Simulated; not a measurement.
input.yaml

```yaml
crystal:
  lattice:
    - [14.0, 0.0, 0.0]
    - [0.0, 14.4, 0.0]
    - [0.0, 0.0, 14.8]
  atoms:
    - { symbol: Rh, position: [0.5, 0.5, 0.5], spin: 1.0 }
  symmetry: { detect: false, time_reversal: true }
hamiltonian:
  xc: pbe
  pseudopotentials:
    kind: paw
    paw:
      Rh: "pseudopotentials/Rh.paw"
basis:
  ecutwfc: 420
  fft_grid_basis: typed
kpoints:
  mp_grid: { grid: [1, 1, 1], shift: [0, 0, 0] }
magnetization:
  spin_polarized: true
scf:
  occupations: { method: fermi_dirac, width: 0.01 }
```

Terminal output

```
Engine: dft, x86_64-unknown-linux-gnu
Pseudopotentials: kind: paw
Pseudopotential: Rh, paw, valence charge 17, recommended cutoff 420 eV (normal) 
Functional definition: PBE
  parameter kappa = 0.804
  parameter beta = 0.06672455060314922
  exchange = pbe_x(kappa = kappa, mu = beta*pi^2/3)
  correlation = pbe_c(beta = beta)
Crystal: 1 atoms, lattice volume = 2983.680 Å³
Basis set: ecut = 420 eV, 58327 PW (Γ)
Bands: 13, of which v1, the nominal top of the filled ones, is band 9 counted from 1 (8 counted from 0)
Symmetry: 1 space group operations
k-points: 1
Non-local potential: Rh, projectors of the file, l = 0: 3, l = 1: 2, l = 2: 2, l = 3: 1
PAW form: soft (Blöchl's): semilocal exchange-correlation on the pseudo side does not see the compensation charge
PAW one-centre angular grid: Rh, 590 points (default); XC on 64 Gauss nodes
Initial density: superposition of atomic densities (neutral atoms: chi_scale 0, normalization atom)
Starting moments: Σ|m| = 1 μB on 1 of 1 site
Initial wavefunctions: pseudopotential atomic-orbital guess
Functional: x = pbe(κ = 0.804, μ = 0.2195149727645171), c = pbe(β = 0.06672455060314922)
SCF iter   1: F=—  HF=-6396.352297 eV  |F-HF|=—  |Δ(HF+E_count)|=         —  Δρ=3.98e-3 (↑3.98e-3 ↓1.06e-3)  dr2=8.90e-1  dr2_m=1.08e-1  M=1.805 μB ∫|m|=1.808 μB  β_m=0.30  ethr=3.10e-3  ⟨swp⟩=5.0  Hψ=162  notcnv=0
Mixer restart at iter 1: flushing history
SCF iter   2: F=—  HF=-6396.656344 eV  |F-HF|=—  |Δ(HF+E_count)|=   3.04e-1  Δρ=2.05e-3 (↑2.05e-3 ↓1.55e-3)  dr2=5.62e-2  dr2_m=8.34e-2  M=2.013 μB ∫|m|=2.017 μB  β_m=0.36  ethr=3.10e-3  ⟨swp⟩=2.5  Hψ=59  notcnv=0
spin=Collinear: Resta preconditioning applied to the charge; magnetization (m = ρ↑ − ρ↓) channel mixes plain (no charge-response kernel on spin).
SCF iter   3: F=—  HF=-6396.739809 eV  |F-HF|=—  |Δ(HF+E_count)|=   8.35e-2  Δρ=1.04e-3 (↑1.04e-3 ↓8.24e-4)  dr2=1.46e-2  dr2_m=2.24e-2  M=2.009 μB ∫|m|=2.013 μB  β_m=0.52  ethr=3.31e-4  ⟨swp⟩=4.0  Hψ=50  notcnv=0
SCF iter   4: F=—  HF=-6396.768406 eV  |F-HF|=—  |Δ(HF+E_count)|=   2.86e-2  Δρ=1.15e-4 (↑1.15e-4 ↓4.42e-5)  dr2=6.64e-4  dr2_m=5.88e-5  M=2.001 μB ∫|m|=2.005 μB  β_m=0.72  ethr=8.59e-5  ⟨swp⟩=2.5  Hψ=48  notcnv=0
SCF iter   5: F=—  HF=-6396.767861 eV  |F-HF|=—  |Δ(HF+E_count)|=   5.45e-4  Δρ=4.56e-5 (↑2.51e-5 ↓4.56e-5)  dr2=5.12e-5  dr2_m=2.22e-5  M=2.009 μB ∫|m|=2.012 μB  β_m=0.61  ethr=3.91e-6  ⟨swp⟩=3.0  Hψ=61  notcnv=0
SCF iter   6: F=—  HF=-6396.767951 eV  |F-HF|=—  |Δ(HF+E_count)|=   8.99e-5  Δρ=4.16e-4 (↑2.22e-5 ↓4.16e-4)  dr2=8.76e-4  dr2_m=1.20e-3  M=2.017 μB ∫|m|=2.021 μB  β_m=0.61  ethr=3.01e-7  ⟨swp⟩=2.5  Hψ=44  notcnv=0
SCF iter   7: F=—  HF=-6396.767924 eV  |F-HF|=—  |Δ(HF+E_count)|=   2.69e-5  Δρ=2.96e-4 (↑2.22e-5 ↓2.96e-4)  dr2=4.81e-4  dr2_m=6.12e-4  M=2.017 μB ∫|m|=2.021 μB  β_m=0.46  ethr=3.01e-7  ⟨swp⟩=1.0  Hψ=26  notcnv=0
...
SCF iter  21: F=-6397.160748 eV  HF=-6397.160748 eV  |F-HF|=8.09e-11  |Δ(HF+E_count)|=   5.71e-9  Δρ=1.11e-7 (↑1.74e-8 ↓1.11e-7)  dr2=9.03e-11  dr2_m=1.00e-10  M=3.000 μB ∫|m|=3.056 μB  ethr=5.70e-11  ⟨swp⟩=1.0  Hψ=73  notcnv=0
SCF 1 converged in 21 iterations: F = -6397.160748 eV  dr2 = 9.03e-11
iteration 21: the least curvature of the free energy that was read at this close is 0.001 (0.090 in the run's own bands): near zero (its residual is 0.002), and the free energy falls along no way that was tried (none was if the reading's last walks met no value under 0.05)
Following a flipped spin beside the converged state, stage 1: an SCF sets out from the point that it leads to. Its free energy F lies at F - F(close) = +3.315e-1 eV
Initial density: handed on by an earlier stage of this run
Starting moments: Σ|m| = 1 μB on 1 of 1 site; this step starts from the density that it was given
Initial wavefunctions: those handed on with the density
SCF iter   1: F=—  HF=-6397.257460 eV  |F-HF|=—  |Δ(HF+E_count)|=         —  Δρ=2.35e-3 (↑2.07e-3 ↓2.35e-3)  dr2=5.82e-1  dr2_m=1.18e-2  M=1.000 μB ∫|m|=2.079 μB  ethr=5.88e-6  ⟨swp⟩=4.0  Hψ=323  notcnv=0
spin=Collinear: Resta preconditioning applied to the charge; magnetization (m = ρ↑ − ρ↓) channel mixes plain (no charge-response kernel on spin).
SCF iter   2: F=—  HF=-6397.199956 eV  |F-HF|=—  |Δ(HF+E_count)|=   5.75e-2  Δρ=2.64e-3 (↑2.64e-3 ↓1.97e-3)  dr2=6.88e-1  dr2_m=6.87e-3  M=1.000 μB ∫|m|=1.695 μB  ethr=5.88e-6  ⟨swp⟩=5.5  Hψ=291  notcnv=0
SCF iter   3: F=—  HF=-6397.067388 eV  |F-HF|=—  |Δ(HF+E_count)|=   1.33e-1  Δρ=1.65e-4 (↑1.04e-4 ↓1.65e-4)  dr2=1.11e-4  dr2_m=4.05e-4  M=1.000 μB ∫|m|=1.912 μB  ethr=5.88e-6  ⟨swp⟩=6.0  Hψ=194  notcnv=0
SCF iter   4: F=—  HF=-6397.067742 eV  |F-HF|=—  |Δ(HF+E_count)|=   3.54e-4  Δρ=5.95e-6 (↑5.95e-6 ↓3.72e-6)  dr2=5.68e-7  dr2_m=3.44e-7  M=1.000 μB ∫|m|=1.909 μB  ethr=6.51e-7  ⟨swp⟩=4.0  Hψ=139  notcnv=0
SCF iter   5: F=—  HF=-6397.067742 eV  |F-HF|=—  |Δ(HF+E_count)|=   5.55e-7  Δρ=6.76e-7 (↑5.15e-7 ↓6.76e-7)  dr2=1.24e-8  dr2_m=3.95e-9  M=1.000 μB ∫|m|=1.908 μB  ethr=5.88e-10  ⟨swp⟩=1.5  Hψ=87  notcnv=0
SCF iter   6: F=-6397.067742 eV  HF=-6397.067742 eV  |F-HF|=1.52e-9  |Δ(HF+E_count)|=  7.37e-10  Δρ=1.56e-7 (↑1.43e-7 ↓1.56e-7)  dr2=1.87e-9  dr2_m=1.40e-10  M=1.000 μB ∫|m|=1.908 μB  ethr=7.29e-11  ⟨swp⟩=1.0  Hψ=72  notcnv=0
SCF iter   7: F=-6397.067742 eV  HF=-6397.067742 eV  |F-HF|=1.50e-9  |Δ(HF+E_count)|=  2.73e-12  Δρ=1.56e-7 (↑1.41e-7 ↓1.56e-7)  dr2=1.84e-9  dr2_m=1.40e-10  M=1.000 μB ∫|m|=1.908 μB  ethr=1.10e-11  ⟨swp⟩=1.0  Hψ=77  notcnv=0
SCF 2 converged in 7 iterations: F = -6397.067742 eV  dr2 = 1.84e-9
at 2 of the mixer's solves, the last at iteration 8, it left a direction of its history that read negative out of its fit and stepped the other way along it
SCF converged after 21 iterations
Magnetization: 3.0000 μB (10.0000 up, 7.0000 down)
Absolute magnetization: 3.0427 μB (∫|ρ↑−ρ↓|, with the PAW one-centre terms)
Spin contamination: 0.0007 ħ² per cell (⟨S²⟩ above its minimum at these occupations)
Per-site moments (μB) at R_I (Å): [(2.9999421129976365, 5.775)]
Free energy (F): -6397.160748 eV
Harris-Foulkes:  -6397.160748 eV  (|F-HF|=8.09e-11)
Internal energy: -6397.160748 eV  (E = F + TS)
E sigma→0 (E₀):  -6397.160748 eV
Entropy (-TS):   -0.000000 eV (-0.000 meV/atom)
Fermi energy:    -4.452548 eV
--- Per-component energies (eV) ---
  E_band       = -516.298196
  E_kinetic    = 569.923869
  E_local      = -5326.058633  (includes V_loc(G=0)·N_el)
  E_nonlocal   = 364.421199
  E_hartree    = 2211.472376
  E_xc         = -215.989586
  E_vxc        = -270.122294  (∫ρ·V_xc dr)
  E_paw        = -3591.167657  (= ΣΔE_a)
  E_vpaw       = -277.408125  (= ΣTr[D̂ρ^β])
  E_aug_tail   = 0.000898  (compensation charges beyond the density's cutoff)
  E_ewald      = -409.763215
  E_smearing   = -0.000000  (= −TS)
  E_closure    = -0.000000  (closes the sum)
  Σ components = -6397.160748   (vs F -6397.160748, Δ=0.00e0)
--- Band table (eV) ---
  k-point 0 ↑: bands = ["-82.8046", "-50.7758", "-50.7758", "-50.7758", "-6.8721", "-6.8721", "-6.0588", "-6.0588", "-6.0588", "-4.6110", "-0.9709", "-0.9695", "-0.9677"]
  k-point 0 ↓: bands = ["-81.4179", "-49.2939", "-49.2939", "-49.2939", "-5.1117", "-5.1117", "-5.1117", "-4.2871", "-4.2871", "-3.4119", "-0.1269", "-0.1231", "-0.1181"]
```

Command:

```sh
dft run input.yaml --threads 4 --pin off --max-ram 10240MiB --backend cpu --events-out ev --progress --plain --runs-dir out
```

On 4 threads of Intel(R) Xeon(R) Platinum 8259CL CPU @ 2.50GHz (Skylake/Cascade Lake) (shared host) this took about 250 s of wall time and 500 s of CPU time.
